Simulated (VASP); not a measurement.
# AlH3 (P4/mbm) in VASP: notebook, part 2 of 2

VASP 6.6.1.

## (4) Relaxation of cell and atoms, PBE

This run uses another cell than the first one, of 9.66 Å³/atom, 1.012 times its volume.

INCAR reads:

```
PREC     = Accurate       # precision mode
ENCUT    = 600            # plane-wave cutoff, eV
EDIFF    = 1E-6           # SCF threshold, eV
ISMEAR   = 0              # smearing method
SIGMA    = 0.02           # smearing width, eV
LREAL    = False          # projectors in reciprocal space
LASPH    = True           # aspherical terms in the spheres
NELM     = 100            # most SCF steps
ALGO     = Normal         # electronic algorithm
ISIF     = 3              # what is computed and relaxed
LWAVE    = False          # write WAVECAR
LCHARG   = False          # write CHGCAR
GGA      = PE             # functional
IBRION   = 2              # ionic algorithm
NSW      = 100            # ionic steps
EDIFFG   = -0.01          # ionic threshold
```

KPOINTS reads:

```
Automatic mesh
0
Gamma
  6 6 8
```

POSCAR reads:

```
AlH3
1.0
    4.7423140286      0.0000000000      0.0000000000
    0.0000000000      4.7423140286      0.0000000000
    0.0000000000      0.0000000000      3.4357811183
Al H
2 6
Direct
    0.5000000000      0.5000000000      0.0000000000
    0.0000000000      0.0000000000      0.0000000000
    0.8053833482      0.3053833482      0.0000000000
    0.6946166518      0.8053833482      0.0000000000
    0.5000000000      0.5000000000      0.5000000000
    0.1946166518      0.6946166518      0.0000000000
    0.3053833482      0.1946166518      0.0000000000
    0.0000000000      0.0000000000      0.5000000000
```

Potentials or basis: VASP PAW PBE potentials, release 64 (Al, H).

The run is started by

```bash
$ cat potpaw_PBE.64/Al/POTCAR potpaw_PBE.64/H/POTCAR > POTCAR
$ mpirun -np 1 vasp_std > vasp.out
```

OUTCAR:

```text
PREC = Accurate
   ENCUT = 600
   EDIFF = 1E-6
   ISMEAR = 0
   LREAL = False
   LASPH = True
   NELM = 100
   ISIF = 3
   GGA = PE
   IBRION = 2
   NSW = 100
   EDIFFG = -0.01

 ion  position               nearest neighbor table
   1  0.500  0.500  0.000-   3 1.72   4 1.72   6 1.72   7 1.72   5 1.72   5 1.72   2 3.35   2 3.35
                             2 3.35   2 3.35
   2  0.000  0.000  0.000-   3 1.72   4 1.72   6 1.72   7 1.72   8 1.72   8 1.72   1 3.35   1 3.35
                             1 3.35   1 3.35
   3  0.805  0.305  0.000-   1 1.72   2 1.72
   4  0.695  0.805  0.000-   1 1.72   2 1.72
   5  0.500  0.500  0.500-   1 1.72   1 1.72
   6  0.195  0.695  0.000-   1 1.72   2 1.72
   7  0.305  0.195  0.000-   1 1.72   2 1.72
   8  0.000  0.000  0.500-   2 1.72   2 1.72

  LATTYP: Found a simple tetragonal cell.
 ALAT       =     4.7423140286
 C/A-ratio  =     0.7244946449

  Lattice vectors:

 A1 = (   4.7423140286,   0.0000000000,   0.0000000000)
 A2 = (   0.0000000000,   4.7423140286,   0.0000000000)
 A3 = (   0.0000000000,   0.0000000000,   3.4357811183)

Analysis of symmetry for initial positions (statically):
=====================================================================
 Subroutine PRICEL returns:
 Original cell was already a primitive cell.

 Routine SETGRP: Setting up the symmetry group for a
 simple tetragonal supercell.

 Subroutine GETGRP returns: Found 16 space group operations
 (whereof  8 operations were pure point group operations)
 out of a pool of 16 trial point group operations.

The static configuration has the point symmetry C_4h.
 The point group associated with its full space group is D_4h.

Analysis of symmetry for dynamics (positions and initial velocities):
=====================================================================
 Subroutine PRICEL returns:
 Original cell was already a primitive cell.

 Routine SETGRP: Setting up the symmetry group for a
 simple tetragonal supercell.

 Subroutine GETGRP returns: Found 16 space group operations
 (whereof  8 operations were pure point group operations)
 out of a pool of 16 trial point group operations.

The dynamic configuration has the point symmetry C_4h.
 The point group associated with its full space group is D_4h.

 Subroutine INISYM returns: Found 16 space group operations
 (whereof  8 operations are pure point group operations),
 and found     1 'primitive' translations

----------------------------------------------------------------------------------------

                                     Primitive cell

  volume of cell :      77.2691

  direct lattice vectors                    reciprocal lattice vectors
     4.742314029  0.000000000  0.000000000     0.210867520  0.000000000  0.000000000
     0.000000000  4.742314029  0.000000000     0.000000000  0.210867520  0.000000000
     0.000000000  0.000000000  3.435781118     0.000000000  0.000000000  0.291054629

  length of vectors
     4.742314029  4.742314029  3.435781118     0.210867520  0.210867520  0.291054629

  position of ions in fractional coordinates (direct lattice)
     0.500000000  0.500000000  0.000000000
     0.000000000  0.000000000  0.000000000
     0.805383348  0.305383348  0.000000000
     0.694616652  0.805383348  0.000000000
     0.500000000  0.500000000  0.500000000
[... 93 lines left out ...]
   ISYM   =      2    0-nonsym 1-usesym 2-fastsym
   POTIM  = 0.5000    time-step for ionic-motion
   TEBEG  =    0.0;   TEEND  =   0.0 temperature during run
   PSTRESS=    0.0 pullay stress
   NELECT =      12.0000    total number of electrons
   NUPDOWN=      -1.0000    fix difference up-down
   EMIN   =  10.00;   EMAX   =-10.00  energy-range for DOS
   EFERMI =   0.00;   METHOD = LEGACY
   ISMEAR =     0;   SIGMA  =   0.02  broadening in eV -4-tet -1-fermi 0-gaus
   EFERMI_NEDOS =   21; number of points for ismear=-14 and -15
   IALGO  =     38    algorithm
   IMIX   =      4    mixing-type and parameters
     AMIX     =   0.40;   BMIX     =  1.00
     AMIX_MAG =   1.60;   BMIX_MAG =  1.00
  volume/ion in A,a.u.               =       9.66        65.18
  Fermi-wavevector in a.u.,A,eV,Ry     =   0.879967  1.662897 10.535569  0.774342
  Thomas-Fermi vector in A             =   2.000263
   LORBIT       =      0    0 simple, 1 ext, 2 COOP (PROOUT), +10 PAW based schemes
   GGA     = PE    functional components
   LHFCALC =     F    Hartree Fock is set to
   AEXX    =    0.0000 exact exchange contribution
   IVDW    =     0    specifies the selected vdW correction
   LEPSILON=     F    determine dielectric tensor
   LRPA    =     F    only Hartree local field effects (RPA)
 conjugate gradient relaxation of ions
 non-spin polarized calculation
 Gauss-broadening in eV      SIGMA  =   0.02
  energy-cutoff  :      600.00
  volume of cell :       77.27
 maximum number of plane-waves:      2614
 NGX is ok and might be reduce to    40
   NGX = 19   NGY = 19   NGZ = 13

--------------------------------------- Ionic step        1  -------------------------------------------

 number of electron      12.0000001 magnetization

 Free energy of the ion-electron system (eV)
  ---------------------------------------------------
  ext. energy  EPLUGINS =         0.00000000
  ---------------------------------------------------
  free energy    TOTEN  =       -27.74384308 eV

  energy without entropy =      -27.74384308  energy(sigma->0) =      -27.74384308

------------------------ aborting loop because EDIFF is reached ----------------------------------------

  FORCE on cell =-STRESS in cart. coord.  units (eV):
  Direction    XX          YY          ZZ          XY          YZ          ZX
  --------------------------------------------------------------------------------------
  -------------------------------------------------------------------------------------
  Total       -0.1148035     -0.1148035     -0.1912803      0.0000000      0.0000000      0.0000000
  in kB       -2.3804524     -2.3804524     -3.9662013      0.0000000      0.0000000      0.0000000
  external PRESSURE =      -2.9090354 kB  Pullay stress =       0.0000000 kB
[... 107 lines left out ...]
  FREE ENERGIE OF THE ION-ELECTRON SYSTEM (eV)
  ---------------------------------------------------
  free  energy   TOTEN  =       -27.7443311783 eV

  energy  without entropy=      -27.7443311783  energy(sigma->0) =      -27.74433118

[... ionic steps 4 to 8 ...]

--------------------------------------- Ionic step        9  -------------------------------------------

 number of electron      11.9999999 magnetization

------------------------ aborting loop because EDIFF is reached ----------------------------------------
[... 79 lines left out ...]
--------------------------------------- Ionic step       11  -------------------------------------------

 number of electron      11.9999999 magnetization

 Free energy of the ion-electron system (eV)
  ---------------------------------------------------
  ext. energy  EPLUGINS =         0.00000000
  ---------------------------------------------------
  free energy    TOTEN  =       -27.74602412 eV

  energy without entropy =      -27.74602412  energy(sigma->0) =      -27.74602412

 E-fermi :   0.9952     XC(G=0):  -8.1267

 val. band max:        0.9117071601   @ k =   0.5000   0.5000   0.0000
 cond. band min:       1.7174981115   @ k =   0.0000   0.0000   0.5000
 fundamental gap:      0.8057909514
 Fermi energy:         0.9951608073

 k-point     1 :       0.0000    0.0000    0.0000
  band No.  band energies     occupation
      1      -8.0492      2.00000
      2      -3.7306      2.00000
      3      -2.7110      2.00000
      4      -2.7110      2.00000
      5      -0.1580      2.00000
      6       0.2939      2.00000
      7       5.7535      0.00000
      8       6.0517      0.00000
      9       6.2702      0.00000
     10       6.2702      0.00000
     11       7.9228      0.00000
[... 309 lines left out ...]
 k-point    24 :       0.5000    0.0000    0.2500
  band No.  band energies     occupation
      1      -6.0327      2.00000
      2      -6.0327      2.00000
      3      -1.5823      2.00000
      4      -1.5823      2.00000
      5      -1.2039      2.00000
      6      -1.2039      2.00000
      7       4.1711      0.00000
      8       4.1711      0.00000
      9       8.5552      0.00000
     10       8.5552      0.00000
     11       9.3481      0.00000

 [... further k-points ...]

------------------------ aborting loop because EDIFF is reached ----------------------------------------

  FORCE on cell =-STRESS in cart. coord.  units (eV):
  Direction    XX          YY          ZZ          XY          YZ          ZX
  --------------------------------------------------------------------------------------
  -------------------------------------------------------------------------------------
  Total        0.0102257      0.0102257     -0.0248247      0.0000000     -0.0000000      0.0000000
  in kB        0.2150641      0.2150641     -0.5221048      0.0000000     -0.0000000      0.0000000
  external PRESSURE =      -0.0306588 kB  Pullay stress =       0.0000000 kB
[... 23 lines left out ...]
  FREE ENERGIE OF THE ION-ELECTRON SYSTEM (eV)
  ---------------------------------------------------
  free  energy   TOTEN  =       -27.7460241165 eV

  energy  without entropy=      -27.7460241165  energy(sigma->0) =      -27.74602412

 reached required accuracy - stopping structural energy minimisation
```

It took 1.9 min on 1 thread of AMD EPYC 9R45 (Zen 5), shared host; peak memory 0.18 GiB.

Results:

```yaml
Free_energy: -27.7460 eV
Relaxed_volume: 9.52 Å³/atom
Relaxed_cell: a = 4.712 Å, b = 4.712 Å, c = 3.431 Å, α = 90.00°, β = 90.00°, γ = 90.00°
Space_group_after_relaxing_to_0.05_Å: P4/mbm (No. 127)
Energy_gained_by_relaxing: 0.3 meV/atom
Ionic_steps: 11
Pressure_after_relaxing: 0.0 GPa
Band_gap_on_the_k_mesh: 0.81 eV, indirect (least direct gap 1.46 eV)
```

Step by step:
```tsv
step	energy change (eV)	largest force (eV/Å)	pressure (GPa)	volume (Å³)
1	0.0000	0.0149	-0.29	77.27
2	-0.0003	0.0175	-0.15	77.07
3	-0.0005	0.0210	0.05	76.82
4	-0.0006	0.0200	0.04	76.80
5	-0.0009	0.0168	0.03	76.75
6	-0.0014	0.0101	-0.01	76.65
7	-0.0016	0.0050	-0.08	76.44
8	-0.0016	0.0001	-0.06	76.50
9	-0.0018	0.0001	-0.05	76.47
10	-0.0020	0.0003	-0.04	76.37
11	-0.0022	0.0011	0.00	76.18
```

Final structure:
```
Al H
1.0
     4.71235    0.00000    0.00000
     0.00000    4.71235    0.00000
     0.00000    0.00000    3.43053
Al H
2 6
Direct
  0.50000 0.50000 0.00000
  0.00000 0.00000 0.00000
  0.81204 0.31204 0.00000
  0.68796 0.81204 0.00000
  0.50000 0.50000 0.50000
  0.18796 0.68796 0.00000
  0.31204 0.18796 0.00000
  0.00000 0.00000 0.50000
```

Levels at points of the mesh, in eV from the valence-band top:
| k point | band 4 | band 5 | band 6 | band 7 | band 8 | band 9 |
| --- | --- | --- | --- | --- | --- | --- |
| (0.00, 0.00, 0.00) | -3.62 | -1.07 | -0.62 | 4.84 | 5.14 | 5.36 |
| (0.50, 0.00, 0.00) | -2.55 | -1.54 | -1.54 | 5.10 | 5.10 | 6.34 |
| (0.50, 0.50, 0.00) | -4.83 | 0.00 | 0.00 | 6.72 | 6.72 | 7.29 |
| (0.00, 0.00, 0.50) | -3.01 | -3.01 | -0.65 | 0.81 | 5.82 | 5.82 |
| (0.50, 0.00, 0.50) | -3.91 | -1.95 | -1.95 | 3.50 | 3.50 | 5.94 |
| (0.50, 0.50, 0.50) | -4.11 | -3.79 | -3.79 | 3.95 | 3.95 | 6.60 |

A k mesh can miss the band edges.
